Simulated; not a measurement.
input.yaml

```yaml
crystal:
  lattice:
    - [3.9762014686, 0.0, 0.0]
    - [-1.9881007343, 3.4434914824, 0.0]
    - [0.0, 0.0, 6.5272242113]
  atoms:
    - { symbol: Ca, position: [0.3333333333, 0.6666666667, 0.25] }
    - { symbol: Ca, position: [0.6666666667, 0.3333333333, 0.75] }
hamiltonian:
  xc: rpbe
  pseudopotentials:
    kind: paw
    paw:
      Ca: "pseudopotentials/Ca.paw"
basis:
  ecutwfc: 420
  fft_grid_basis: typed
kpoints:
  mp_grid: { grid: [15, 15, 8], shift: [0, 0, 0] }
magnetization:
  spin_polarized: false
scf:
  occupations: { method: fermi_dirac, width: 0.1 }
```

Terminal output

```
Engine: dft, x86_64-unknown-linux-gnu
Pseudopotentials: kind: paw
Pseudopotential: Ca, paw, valence charge 10, recommended cutoff 420 eV (normal) 
Functional definition: RPBE
  parameter kappa = 0.804
  parameter beta = 0.06672455060314922
  exchange = rpbe_x(kappa = kappa, mu = beta*pi^2/3)
  correlation = pbe_c(beta = beta)
Crystal: 2 atoms, lattice volume = 89.371 Å³
Basis set: ecut = 420 eV, 1761 PW (Γ)
Bands: 14, of which v1, the nominal top of the filled ones, is band 10 counted from 1 (9 counted from 0)
Symmetry: 24 space group operations
Space group: P63/mmc (ITA 194), of the structure as read, at distance tolerance 4.5e-5 Å
k-points: 135 of 1800
Non-local potential: Ca, projectors of the file, l = 0: 3, l = 1: 2, l = 2: 2
PAW form: soft (Blöchl's): semilocal exchange-correlation on the pseudo side does not see the compensation charge
PAW frozen core: Ca, regenerated for the run's functional, and the local potential with it (the file was generated under x = pbe(κ = 0.804, μ = 0.2195149727645171), c = pbe(β = 0.06672455060314922))
PAW one-centre angular grid: Ca, 110 points (default); XC on 64 Gauss nodes
Initial density: superposition of atomic densities (neutral atoms: chi_scale 0, normalization atom), corrected by the library's trained network
Initial wavefunctions: pseudopotential atomic-orbital guess
Functional: x = rpbe, c = pbe(β = 0.06672455060314922)
SCF iter   1: F=—  HF=-3642.462031 eV  |F-HF|=—  |Δ(HF+E_count)|=         —  Δρ=1.81e-3  dr2=3.85e-3  ethr=1.77e-3  ⟨swp⟩=7.4  Hψ=28036  notcnv=0
automatic band count: the SCF goes on with 18 bands, as 14 were too few: the levels above may hold too much charge
SCF iter   2: F=—  HF=-3642.463241 eV  |F-HF|=—  |Δ(HF+E_count)|=   1.21e-3  Δρ=1.17e-3  dr2=1.88e-3  ethr=1.92e-5  ⟨swp⟩=1.1  Hψ=3528  notcnv=0
SCF iter   3: F=—  HF=-3642.463556 eV  |F-HF|=—  |Δ(HF+E_count)|=   3.14e-4  Δρ=2.36e-4  dr2=1.01e-4  ethr=9.39e-6  ⟨swp⟩=1.6  Hψ=2583  notcnv=0
SCF iter   4: F=—  HF=-3642.463535 eV  |F-HF|=—  |Δ(HF+E_count)|=   2.04e-5  Δρ=6.54e-5  dr2=1.20e-6  ethr=5.03e-7  ⟨swp⟩=2.5  Hψ=3402  notcnv=0
SCF iter   5: F=—  HF=-3642.463538 eV  |F-HF|=—  |Δ(HF+E_count)|=   2.46e-6  Δρ=7.64e-6  dr2=4.05e-8  ethr=5.99e-9  ⟨swp⟩=2.3  Hψ=3806  notcnv=0
SCF iter   6: F=-3642.463538 eV  HF=-3642.463538 eV  |F-HF|=2.91e-9  |Δ(HF+E_count)|=   3.61e-8  Δρ=2.11e-6  dr2=5.12e-9  ethr=2.02e-10  ⟨swp⟩=1.0  Hψ=6582  notcnv=0
SCF 1 converged in 6 iterations: F = -3642.463538 eV  dr2 = 5.12e-9
SCF converged after 6 iterations
Free energy (F): -3642.463538 eV
Harris-Foulkes:  -3642.463538 eV  (|F-HF|=2.91e-9)
Internal energy: -3642.376750 eV  (E = F + TS)
E sigma→0 (E₀):  -3642.420144 eV
Entropy (-TS):   -0.086788 eV (-43.394 meV/atom)
Fermi energy:    4.695310 eV
--- Per-component energies (eV) ---
  E_band       = -359.101115
  E_kinetic    = 550.545780
  E_local      = -1730.300074  (includes V_loc(G=0)·N_el)
  E_nonlocal   = 124.951235
  E_hartree    = 581.030329
  E_xc         = -272.721963
  E_vxc        = -338.672600  (∫ρ·V_xc dr)
  E_paw        = -1723.804830  (= ΣΔE_a)
  E_vpaw       = -127.686685  (= ΣTr[D̂ρ^β])
  E_aug_tail   = -0.000013  (compensation charges beyond the density's cutoff)
  E_ewald      = -1171.974730
  E_core_change = -0.102483  (= ΣΔE_core)
  E_smearing   = -0.086788  (= −TS)
  E_closure    = -0.000000  (closes the sum)
  Σ components = -3642.463538   (vs F -3642.463538, Δ=0.00e0)
```

Run time: the run behind this (2 atoms in its input) took 4.2 s of wall time on 2 threads of AMD EPYC 7R43 (Zen 3). The host was shared with other jobs. The program was a development build.
